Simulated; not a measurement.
# Structure optimisation: iron, hcp

The calculation used DFT, revPBE, plane waves (420 eV) with PAW, scalar-relativistic. (PAW data from PBE, frozen cores regenerated.)

k-point mesh 14×14×8, Fermi-Dirac smearing 0.05 eV, starting moments 2.50, -2.50 μB. Cell and atoms relax.

Starting structure:

```
Fe
1.0
     2.55376    0.00000    0.00000
    -1.27688    2.21162    0.00000
     0.00000    0.00000    4.17029
Fe
2
Direct
  0.33333 0.66667 0.25000
  0.66667 0.33333 0.75000
```

The pressure at the start is -9.6 GPa. By how much does the volume change?

From 11.78 to 10.36 Å³ per atom, -12.1 %. The final cell has a = 2.474 Å, c = 3.908 Å (c/a = 1.580).

How much energy does the relaxation gain?

54.6 meV per atom.

Which magnetic state does it end in?

non-magnetic.

Cost: the revPBE relaxation behind this (2 atoms in its input) needed 2 min of wall time on 2 threads of Arm Neoverse V1. The host was shared, so the time is rough. The program was a development build.
